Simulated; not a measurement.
The calculation used an electronic-structure code, DFT PBE, scalar-relativistic, plane waves, PAW. Cutoff 420 eV, Γ-centred meshes of about 0.25 Å⁻¹ or finer for metals and 0.3 Å⁻¹ for insulators (2π included), Gaussian smearing. No spin polarisation.

Relaxed structures of ScGa₅, with energies over the first row. Coordination counts all near atoms (those within 1.25 times the shortest distance at each site; a plus sign parts nearer from farther groups; a slash parts the counts of unlike sites).

| # | form | sites | V (Å³/atom) | coordination | ΔE (meV/atom) |
| --- | --- | --- | --- | --- | --- |
| 1 | P4/mmm | Sc 1a; Ga 4i, 1c | 18.7 | Sc 12, Ga 1+8/12 | 0 |
| 2 | P6/mmm | Sc 1b; Ga 4h, 1a | 17.9 | Sc 14, Ga 11/14 | 14 |
| 3 | Cmmm | Sc 2a; Ga 2c, 4i, 4j | 18.0 | Sc 12, Ga 12 | 28 |
| 4 | P6_322 | Sc 2c; Ga 2b, 6g, 2d | 18.6 | Sc 12, Ga 12 | 67 |
| 5 | P-6m2 | Sc 1f; Ga 2g, 2i, 1a | 19.4 | Sc 12, Ga 12 | 168 |

A further structure, relaxed alike:

Space group F-43m (No. 216). a = 7.645 Å, b = 7.645 Å, c = 7.645 Å, α = 90.00°, β = 90.00°, γ = 90.00°
```tsv
atom	site	symmetry	x	y	z
Sc	4b	-43m	0.5000	0.0000	0.0000
Ga	16e	.3m	0.3752	0.3752	0.1248
Ga	4d	-43m	0.2500	0.2500	0.7500
```

**Question.** Place it among the others.

**Answer.** It falls between rows 4 and 5, 108 meV/atom above row 1, with space group F-43m (No. 216) and 18.6 Å³/atom. Counting all near atoms, this cell has Sc 16, Ga 6+6/16 and row 1 has Sc 12, Ga 1+8/12. Sc has 16 Ga at 3.17–3.31 Å; around Ga on a site of symmetry 3m lie 6 Ga at 2.70–2.71 Å, 3 Ga at 3.17 Å and 3 Sc at 3.17 Å; Ga on a site of symmetry -43m is surrounded by 12 Ga at 3.17 Å and 4 Sc at 3.31 Å.

The k mesh leaves some 4 meV/atom of noise in the energy of each metallic cell. Trial moments fell under 0.15 μB along the way in P4/mmm, P6/mmm, Cmmm, P6_322, F-43m and P-6m2; another start might hold them. Cells relaxed within their symmetry can be saddle points.

Wall-clock times, where recorded: PBE single point (6 runs, 6 to 12 atoms), 14 to 98 s each on one thread; PBE cell relaxation (6 runs, 6 to 12 atoms), 39 s to 7.5 min each on one thread; PBE phonon run, 7.8 min on 3 threads. They ran on Arm Neoverse V2. Launch command of the longest: `dft run input.yaml --threads 3 --pin off --max-ram 7680MiB --backend cpu --events-out ev --progress --plain --runs-dir out`. This isn't a like-for-like benchmark. The hosts were shared with other jobs. The program was a development build.
